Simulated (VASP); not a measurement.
Te2Pt:

```xyz
3
Lattice="-2.5841 2.5841 3.2061 2.5841 -2.5841 3.2061 2.5841 2.5841 -3.2061" Properties=species:S:1:pos:R:3 pbc="T T T"
Te    0.0000    2.5841    0.0000
Te    2.5841    0.0000    0.0000
Pt    0.0000    0.0000    0.0000
```

The cell was built by a generator and needn't be a form met in nature.

```yaml
Program: VASP 6.6.1
Task: relaxation of cell and atoms
Functional: PBE
Potentials_or_basis: VASP PAW PBE potentials, release 64 (Te, Pt)
Cutoff: 520 eV
k_mesh: 6 × 6 × 6
Occupations: gaussian, width 0.15 eV
Spin: no spin polarisation
```

At the start: pressure 3.5 GPa; volume 28.55 Å³/atom.

Where does the relaxation end?

Over 8 steps the energy falls by 39.1 meV/atom and the volume is 29.02 Å³/atom (+1.6 %); space group I4/mmm (No. 139, to 0.05 Å).

Step by step:
```csv
step,energy change (eV),largest force (eV/Å),pressure (GPa),volume (Å³)
1,0.0000,0.0000,3.51,85.64
2,-0.0200,0.0000,-4.29,93.48
3,-0.0902,0.0000,-1.29,89.65
4,-0.0902,0.0000,-1.23,89.55
5,-0.1149,0.0000,-0.75,87.72
6,-0.1161,0.0000,-0.24,86.48
7,-0.1173,0.0000,-0.26,86.88
8,-0.1174,0.0000,-0.30,87.05
```

Final structure:
```yaml
crystal:
  lattice:
    - [-2.65967, 2.65967, 3.07647]
    - [2.65967, -2.65967, 3.07647]
    - [2.65967, 2.65967, -3.07647]
  atoms:
    - { symbol: Te, position: [0.50000, 0.00000, 0.50000] }
    - { symbol: Te, position: [0.00000, 0.50000, 0.50000] }
    - { symbol: Pt, position: [0.00000, 0.00000, 0.00000] }
```

Cost: the PBE cell relaxation behind this (3 atoms in its input) needed 53 s (wall time) on one MPI rank of Intel Xeon Platinum 8488C (Sapphire Rapids). Launch command: `mpirun -np 1 vasp_std > vasp.out`. The host was shared with other jobs, which can slow a run.
